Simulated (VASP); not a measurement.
A run of VASP 6.6.1 is set up as follows.

Contents of INCAR:

```
SYSTEM = RbBr
ALGO = Normal
EDIFF = 1E-7
ENCUT = 520
GGA = PE
ISIF = 2
ISMEAR = 0
LASPH = .TRUE.
LCHARG = .FALSE.
LREAL = .FALSE.
LWAVE = .FALSE.
NBANDS = 15
NELM = 100
PREC = Accurate
SIGMA = 0.01
```

KPOINTS

```
k-points
0
G
  1 1 1
  0 0 0
```

Contents of POSCAR:

```
RbBr
1.0
    9.0000000000      0.0000000000      0.0000000000
    0.0000000000      9.0000000000      0.0000000000
    0.0000000000      0.0000000000     12.0000000000
Br Rb
1 1
Direct
    0.5014444400      0.5023333300      0.3801356700
    0.5014444400      0.5023333300      0.6255310000
```

Potentials or basis: VASP PAW PBE potentials, release 64 (Br, Rb_sv).

Run with:

```bash
$ cat potpaw_PBE.64/Br/POTCAR potpaw_PBE.64/Rb_sv/POTCAR > POTCAR
$ mpirun -np 1 vasp_gam > vasp.out
```

(1) Estimate the largest force.

(2) Estimate the gap between the frontier levels.

Results:

(1) 0.070 eV/Å.

(2) 2.75 eV.

Timing: the PBE single point behind this (2 atoms in its input) took 43 s on one MPI rank of Intel Xeon 6975P-C (Granite Rapids). The host was shared, so the time is rough.
